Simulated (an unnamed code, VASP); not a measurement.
**BiH3: VASP beside the unnamed code**

Aim: how closely do two programs agree when they are given the same cell, functional and k mesh? The cell is generated by rule, not measured, and may not be a known phase. The cell is taken from a series of runs on this material, whose earlier steps may have relaxed, scaled, displaced or heated it; both programs get it as it stands.

Main program and level: unnamed code; plane waves, with VASP 6.6.1 beside it; PBEsol.

The structure was built from a prototype and need not be the compound's stable phase.

**1. The structure**

Symmetry: Pmma, No. 51, orthorhombic system. Conventional cell: a = 8.296 Å, b = 4.167 Å, c = 4.607 Å, α = 90.00°, β = 90.00°, γ = 90.00°. Nearest to Bi lie 5 H at 1.83 to 2.09 Å. Nearest to H lie 1 Bi at 1.83 Å. Nearest to H lie 2 Bi at 2.09 Å. H has 2 Bi at 2.08 Å nearest. Farther neighbours are not listed.

**2. VASP: zone-centre phonons, PBEsol**

Second derivatives magnify differences that forces hide, and they need a tight electronic threshold.

Lines of VASP's logs that name or quote its potential files are left out.

The input, INCAR:

```
SYSTEM = BiH3
PREC = Accurate
ENCUT = 500
EDIFF = 1E-08
NELM = 120
ISMEAR = 1
SIGMA = 0.2
LREAL = .FALSE.
ALGO = Normal
GGA = PS
NBANDS = 26
LORBIT = 11
LWAVE = .FALSE.
LCHARG = .FALSE.
ISIF = 2
IBRION = 8
LASPH = .TRUE.
GGA_COMPAT = .FALSE.
KPAR = 2
```

The input, POSCAR:

```
BiH3
1.0
    8.2957201545      0.0000000000      0.0000000000
    0.0000000000      4.1665439271      0.0000000000
    0.0000000000      0.0000000000      4.6065491593
Bi H
2 6
Direct
    0.7500000000      0.0000000000      0.0433000297
    0.2500000000      0.0000000000      0.9566999703
    0.7500000000      0.0000000000      0.6469761720
    0.2500000000      0.0000000000      0.3530238280
    0.2500000000      0.5000000000      0.9850731582
    0.7500000000      0.5000000000      0.0149268418
    0.5000000000      0.0000000000      0.0000000000
    0.0000000000      0.0000000000      0.0000000000
```

The input, KPOINTS:

```
Automatic mesh
0
Gamma
4 8 8
0 0 0
```

The projector-augmented-wave data sets are Bi_d and H (PBE family, release 64).

The run is started by

```
$ mpirun -np 2 vasp_std
```

Numbers of over 12 decimals in the logs are rounded to 6 here.

The program printed:

```text
[banner, memory and clock lines left out]
running    2 mpi-ranks, on    1 nodes
 distrk:  each k-point on    1 cores,    2 groups
 distr:  one band on    1 cores,    1 groups

 POSCAR found type information on POSCAR BiH
 POSCAR found :  2 types and       8 ions
|                                                                             |
|               ----> ADVICE to this user running VASP <----                  |
|                                                                             |
|     You enforced a specific xc type in the INCAR file but a different       |
|     [... a line on the potential file left out ...]
|     I HOPE YOU KNOW WHAT YOU ARE DOING!                                     |
|                                                                             |

 LDA part: xc-table for (Slater+PW92), standard interpolation
 POSCAR, INCAR and KPOINTS ok, starting setup
 FFT: planning ... GRIDC
 FFT: planning ... GRID_SOFT
 FFT: planning ... GRID
 WAVECAR not read
 entering main loop
       N       E                     dE             d eps       ncg     rms          rms(c)
DAV:   1     0.303593974583E+03    0.30359E+03   -0.16778E+04  3900   0.126E+03
DAV:   2     0.344786365646E+01   -0.30015E+03   -0.29266E+03  4132   0.345E+02
DAV:   3    -0.248980832794E+02   -0.28346E+02   -0.28093E+02  4910   0.130E+02
DAV:   4    -0.258336120222E+02   -0.93553E+00   -0.93465E+00  4914   0.269E+01
DAV:   5    -0.258651892719E+02   -0.31577E-01   -0.31576E-01  5416   0.438E+00    0.599E+00
DAV:   6    -0.249294070517E+02    0.93578E+00   -0.78080E-01  5014   0.587E+00    0.282E+00
DAV:   7    -0.247220298515E+02    0.20738E+00   -0.80302E-01  5006   0.423E+00    0.619E-01
DAV:   8    -0.247315306331E+02   -0.95008E-02   -0.10494E-01  4172   0.292E+00    0.283E-01
DAV:   9    -0.247309569942E+02    0.57364E-03   -0.13385E-02  4332   0.111E+00    0.106E-01
DAV:  10    -0.247326160872E+02   -0.16591E-02   -0.27056E-03  4450   0.255E-01    0.495E-02
DAV:  11    -0.247333812952E+02   -0.76521E-03   -0.94355E-04  4208   0.174E-01    0.258E-02
DAV:  12    -0.247334183201E+02   -0.37025E-04   -0.63201E-05  4498   0.427E-02    0.132E-02
DAV:  13    -0.247334279296E+02   -0.96095E-05   -0.15493E-05  4496   0.179E-02    0.361E-03
DAV:  14    -0.247334300987E+02   -0.21691E-05   -0.25340E-06  4158   0.112E-02    0.635E-04
DAV:  15    -0.247334302776E+02   -0.17887E-06   -0.17578E-07  4398   0.200E-03    0.322E-04
DAV:  16    -0.247334303247E+02   -0.47103E-07   -0.54521E-08  3478   0.129E-03    0.203E-04
DAV:  17    -0.247334303115E+02    0.13150E-07   -0.45152E-09  3356   0.389E-04    0.406E-05
DAV:  18    -0.247334303161E+02   -0.45825E-08   -0.92474E-10  2770   0.226E-04
   1 F= -.24733430E+02 E0= -.24733566E+02  d E =0.407428E-03
 Linear response reoptimize wavefunctions to high precision
DAV:   1    -0.247334303164E+02   -0.28786E-09   -0.18905E-10  2196   0.113E-04
DAV:   2    -0.247334303164E+02   -0.13642E-10   -0.72297E-11  2072   0.681E-05
 Linear response DOF=          12
 Linear response progress:
  Degree of freedom:   1/ 12
       N       E                     dE             d eps       ncg     rms          rms(c)
RMM:   1    -0.349560967691E+00   -0.34956E+00    0.19334E-01  6189   0.736E+00
RMM:   2    -0.355874635138E+00   -0.63137E-02   -0.20312E-02  7836   0.968E-01    0.844E-02
RMM:   3    -0.355837034653E+00    0.37600E-04   -0.15762E-03  9053   0.280E-01    0.517E-02
RMM:   4    -0.355648991266E+00    0.18804E-03   -0.44223E-04  8784   0.876E-02    0.143E-02
RMM:   5    -0.355691881571E+00   -0.42890E-04   -0.17907E-04  9045   0.306E-02    0.446E-03
RMM:   6    -0.355717437472E+00   -0.25556E-04   -0.13010E-04  8601   0.125E-02    0.239E-03
RMM:   7    -0.355738713106E+00   -0.21276E-04   -0.51213E-05  8263   0.812E-03    0.828E-04
RMM:   8    -0.355734134929E+00    0.45782E-05   -0.58026E-05  8806   0.348E-03    0.337E-04
RMM:   9    -0.355731216000E+00    0.29189E-05   -0.22240E-05  8801   0.186E-03    0.106E-04
RMM:  10    -0.355731111266E+00    0.10473E-06   -0.17755E-05  8907   0.915E-04    0.610E-05
RMM:  11    -0.355730067858E+00    0.10434E-05   -0.86573E-06  9163   0.507E-04    0.246E-05
RMM:  12    -0.355728985845E+00    0.10820E-05   -0.30490E-07  9413   0.241E-04    0.155E-05
RMM:  13    -0.355728812198E+00    0.17365E-06   -0.16168E-07  9213   0.113E-04    0.298E-06
RMM:  14    -0.355728720466E+00    0.91732E-07    0.44703E-07  9601   0.596E-05    0.106E-06
RMM:  15    -0.355728722512E+00   -0.20461E-08    0.24376E-07  8624   0.383E-05    0.488E-07
RMM:  16    -0.355728731375E+00   -0.88632E-08    0.15414E-07  8251   0.298E-05    0.196E-07
RMM:  17    -0.355728733072E+00   -0.16970E-08    0.10577E-07  6471   0.254E-05    0.120E-07
RMM:  18    -0.355728737267E+00   -0.41946E-08    0.90293E-09  5840   0.233E-05    0.503E-08
 first order change of Fermi-energy   0.30599E-04
[...]
first order change of Fermi-energy  -0.11332E-03
 force on displaced ion       3 direction 2 :   0.000  -0.940  -0.000
 Linear response progress:
  Degree of freedom:   6/ 12
       N       E                     dE             d eps       ncg     rms          rms(c)
RMM:   1    -0.178444817685E-01   -0.17844E-01   -0.81068E-03  6762   0.883E-01
RMM:   2    -0.157281850146E-01    0.21163E-02   -0.21088E-03  6201   0.278E-01    0.906E-02
[...]
RMM:   3    -0.190946456860E-01   -0.47071E-03   -0.24136E-04  9544   0.820E-02    0.866E-02
RMM:   4    -0.204449768706E-01   -0.13503E-02   -0.20241E-04  9593   0.690E-02    0.707E-03
RMM:   5    -0.205198114297E-01   -0.74835E-04   -0.96997E-06  9896   0.163E-02    0.223E-03
RMM:   6    -0.205281778340E-01   -0.83664E-05   -0.13188E-06  9778   0.592E-03    0.113E-03
RMM:   7    -0.205339972650E-01   -0.58194E-05   -0.28379E-07  9470   0.233E-03    0.279E-04
RMM:   8    -0.205344584759E-01   -0.46121E-06   -0.27475E-08 10357   0.724E-04    0.842E-05
RMM:   9    -0.205345152235E-01   -0.56748E-07   -0.15479E-08  9946   0.289E-04    0.369E-05
RMM:  10    -0.205344488874E-01    0.66336E-07   -0.18107E-08 10450   0.128E-04    0.931E-06
RMM:  11    -0.205344048216E-01    0.44066E-07   -0.24551E-09  9873   0.450E-05    0.292E-06
RMM:  12    -0.205344229615E-01   -0.18140E-07    0.64927E-10 10742   0.190E-05    0.974E-07
RMM:  13    -0.205344326596E-01   -0.96981E-08    0.24302E-09  9409   0.684E-06    0.342E-07
 first order change of Fermi-energy  -0.15281E-03
 force on displaced ion       5 direction 2 :   0.000   7.238   0.004
 Linear response progress:
  Degree of freedom:   9/ 12
       N       E                     dE             d eps       ncg     rms          rms(c)
RMM:   1    -0.152724770724E-01   -0.15272E-01   -0.82179E-03  6751   0.359E-01
RMM:   2    -0.150242573483E-01    0.24822E-03   -0.30080E-04  6462   0.787E-02    0.564E-02
RMM:   3    -0.152635351145E-01   -0.23928E-03   -0.65256E-05  6901   0.360E-02    0.321E-02
RMM:   4    -0.156877933741E-01   -0.42426E-03   -0.51528E-05  7028   0.264E-02    0.322E-03
RMM:   5    -0.157273864979E-01   -0.39593E-04   -0.24070E-06  7154   0.825E-03    0.952E-04
RMM:   6    -0.157226319730E-01    0.47545E-05   -0.35879E-07  7138   0.302E-03    0.434E-04
RMM:   7    -0.157239138161E-01   -0.12818E-05    0.64440E-08  6401   0.141E-03    0.117E-04
RMM:   8    -0.157243036434E-01   -0.38983E-06   -0.53496E-08  7348   0.583E-04    0.526E-05
RMM:   9    -0.157240657248E-01    0.23792E-06   -0.12596E-08  7562   0.182E-04    0.185E-05
RMM:  10    -0.157241604554E-01   -0.94731E-07    0.32222E-08  6589   0.953E-05    0.828E-06
RMM:  11    -0.157241258723E-01    0.34583E-07    0.18084E-08  7683   0.374E-05    0.396E-06
RMM:  12    -0.157241251633E-01    0.70902E-09   -0.57591E-09  7879   0.151E-05    0.149E-06
 first order change of Fermi-energy  -0.67192E-01
 force on displaced ion       5 direction 3 :  -0.000   0.000  -0.962
 Linear response progress:
  Degree of freedom:  10/ 12
       N       E                     dE             d eps       ncg     rms          rms(c)
RMM:   1    -0.188221743707E-01   -0.18822E-01   -0.11561E-02  9774   0.707E-01
RMM:   2    -0.173410220651E-01    0.14812E-02   -0.29316E-03  7425   0.252E-01    0.121E-01
RMM:   3    -0.176041251402E-01   -0.26310E-03   -0.23640E-04  7953   0.970E-02    0.681E-02
RMM:   4    -0.184844416595E-01   -0.88032E-03   -0.22795E-04  8485   0.672E-02    0.755E-03
RMM:   5    -0.185373179197E-01   -0.52876E-04   -0.27889E-05  8803   0.175E-02    0.303E-03
RMM:   6    -0.185636178620E-01   -0.26300E-04   -0.11839E-05  8710   0.682E-03    0.107E-03
RMM:   7    -0.185627811797E-01    0.83668E-06   -0.55449E-06  7945   0.340E-03    0.296E-04
RMM:   8    -0.185649069047E-01   -0.21257E-05   -0.24594E-06  8465   0.121E-03    0.129E-04
RMM:   9    -0.185649910691E-01   -0.84164E-07   -0.71858E-07  8793   0.470E-04    0.404E-05
RMM:  10    -0.185649452336E-01    0.45835E-07   -0.37379E-07  8793   0.178E-04    0.161E-05
RMM:  11    -0.185649282560E-01    0.16978E-07   -0.14338E-07  8464   0.890E-05    0.699E-06
RMM:  12    -0.185649152228E-01    0.13033E-07   -0.19660E-08  8409   0.437E-05    0.247E-06
RMM:  13    -0.185649137247E-01    0.14981E-08   -0.24875E-08  9542   0.174E-05    0.110E-06
 first order change of Fermi-energy  -0.44374E-05
 force on displaced ion       7 direction 1 :  -0.442   0.000   0.435
 Linear response progress:
  Degree of freedom:  11/ 12
       N       E                     dE             d eps       ncg     rms          rms(c)
RMM:   1    -0.153040174797E-01   -0.15304E-01   -0.90344E-03  8268   0.362E-01
RMM:   2    -0.151138603284E-01    0.19016E-03   -0.31308E-04  7407   0.852E-02    0.588E-02
RMM:   3    -0.153668990734E-01   -0.25304E-03   -0.72146E-05  8585   0.363E-02    0.336E-02
RMM:   4    -0.158324436270E-01   -0.46554E-03   -0.49950E-05  7999   0.279E-02    0.270E-03
RMM:   5    -0.158709389024E-01   -0.38495E-04   -0.28622E-06  9067   0.945E-03    0.119E-03
RMM:   6    -0.158661292645E-01    0.48096E-05   -0.42435E-07  8496   0.323E-03    0.352E-04
RMM:   7    -0.158691062374E-01   -0.29770E-05   -0.79256E-08  8785   0.140E-03    0.157E-04
RMM:   8    -0.158676970552E-01    0.14092E-05   -0.17053E-08  8582   0.496E-04    0.575E-05
RMM:   9    -0.158682745448E-01   -0.57749E-06   -0.41569E-10  8837   0.186E-04    0.150E-05
RMM:  10    -0.158682553704E-01    0.19174E-07   -0.24594E-09  9276   0.608E-05    0.479E-06
RMM:  11    -0.158682442529E-01    0.11118E-07   -0.49803E-11  9040   0.227E-05    0.152E-06
RMM:  12    -0.158682521921E-01   -0.79392E-08    0.81482E-10  8872   0.113E-05    0.495E-07
 first order change of Fermi-energy  -0.53956E-04
 force on displaced ion       7 direction 2 :   0.000  -0.624   0.000
 Linear response progress:
  Degree of freedom:  12/ 12
       N       E                     dE             d eps       ncg     rms          rms(c)
RMM:   1    -0.154035117603E-01   -0.15404E-01   -0.85426E-03  8602   0.373E-01
RMM:   2    -0.150766937365E-01    0.32682E-03   -0.35112E-04  7500   0.909E-02    0.574E-02
RMM:   3    -0.153215672247E-01   -0.24487E-03   -0.68425E-05  8595   0.355E-02    0.331E-02
RMM:   4    -0.157662471668E-01   -0.44468E-03   -0.48675E-05  8378   0.263E-02    0.293E-03
RMM:   5    -0.158036604820E-01   -0.37413E-04   -0.26496E-06  9255   0.859E-03    0.108E-03
RMM:   6    -0.157977076437E-01    0.59528E-05   -0.39843E-07  8810   0.270E-03    0.465E-04
RMM:   7    -0.157999621943E-01   -0.22546E-05   -0.16389E-07  8360   0.128E-03    0.137E-04
RMM:   8    -0.157985364202E-01    0.14258E-05   -0.41914E-08  9392   0.516E-04    0.738E-05
RMM:   9    -0.157989015509E-01   -0.36513E-06   -0.59129E-09  8490   0.251E-04    0.261E-05
RMM:  10    -0.157989073184E-01   -0.57675E-08   -0.46604E-09  8969   0.104E-04    0.124E-05
 first order change of Fermi-energy  -0.14174E-03
 force on displaced ion       7 direction 3 :   0.439   0.000  -0.819
 Linear response finished
```

(Continued in part 2 of 2.)

[Lines on the potential files, build, host, timing and source positions are cut from VASP's logs without a mark.]

[Logs are printed without paths, hosts, clocks, repeated set-up lines and the standing remarks that a program may print on its own settings, such as how far it seeks lower states.]

[Hosts, paths, dates, database ids (printed as entryN), source tags and the programs' standing remarks are cut or masked in the printed files.]

[VASP runs that did not converge can be left out without a line of their own.]
